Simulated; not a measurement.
The calculation used DFT PBE, scalar-relativistic, plane waves, PAW. Settings: cutoff 420 eV, Γ-centred meshes spaced at most about 0.3 Å⁻¹, and about 0.25 Å⁻¹ or finer for metals (2π included), Gaussian smearing. No spin polarisation.

Each guess is relaxed in cell and atoms at zero pressure, on a coarse mesh first where it starts far from rest and then on a converged one. The steps can't lower the symmetry of the start, but it can rise. Energies are static (0 K, no zero-point motion).

Two unrelaxed guesses for Mg₂Te₃O:

A.

```xyz
6
Lattice="-2.9899 2.9899 4.3517 2.9899 -2.9899 4.3517 2.9899 2.9899 -4.3517" Properties=species:S:1:pos:R:3 pbc="T T T"
Mg    0.0000    2.9899    2.1758
Mg    2.9899    0.0000    2.1758
Te    0.0000    0.0000    4.3517
Te    0.0000    2.9899    0.0000
Te    2.9899    0.0000    0.0000
O     0.0000    0.0000    0.0000
```

B.

```xyz
6
Lattice="3.8300 0.0000 0.0000 0.0000 3.8300 0.0000 0.0000 0.0000 8.5902" Properties=species:S:1:pos:R:3 pbc="T T T"
Mg    1.9150    0.0000    6.3093
Mg    0.0000    1.9150    2.2809
Te    1.9150    0.0000    3.3172
Te    0.0000    1.9150    5.2730
Te    0.0000    0.0000    0.0000
O     1.9150    1.9150    0.0000
```

Task: Do they relax into the same structure? If not, which is lower?

Result: No. B ends lower, by 0.70 eV/atom. A: I4/mmm at 25.9 Å³/atom → I4/mmm at 31.6 Å³/atom; B: P-4m2 at 21.0 Å³/atom → P-4m2 at 25.3 Å³/atom. Counting O or Te atoms around Mg (for each partner element, those within 1.25 times its shortest distance or 1.15 times the sum of covalent radii, where it is the nearest in units of that sum or under 1.3), the end of A has Mg 2 and the end of B has Mg 6. The end of A holds Te–Te nets (shortest 2.91 Å); in the end of B the shortest Te–Te distance is 3.59 Å. End of A. Conventional cell: a = 5.818 Å, c = 11.212 Å. Mg has 2 Te at 2.80 Å; Te on a site of symmetry 4/mmm is surrounded by 4 Te at 2.91 Å; O is surrounded by 4 Te at 2.91 Å (long against the sum of covalent radii); 1 more site not described. End of B. Conventional cell: a = 3.587 Å, c = 11.817 Å. Around Mg lie 6 Te at 2.96–2.99 Å, 2 O at 2.99 Å and 4 Mg at 3.59 Å; Te on a site of symmetry 2mm is surrounded by 4 Mg at 2.96 Å; O is surrounded by 4 Te at 2.54 Å and 4 Mg at 2.99 Å; 1 more site not described.

Ends held by symmetry can be saddle points. Neither end is the lowest form computed: that has space group P4mm (No. 99) and lies 0.32 eV/atom below the better end. No dispersion correction is applied, so the spacing and binding between layers, chains or molecules are poorly described (P-4m2), and this can change margins and order among such cells. These runs have no spin–orbit coupling, which can matter for Te. Some structure types and database cells were kept out of the candidates from the start, so a known form may be missing.
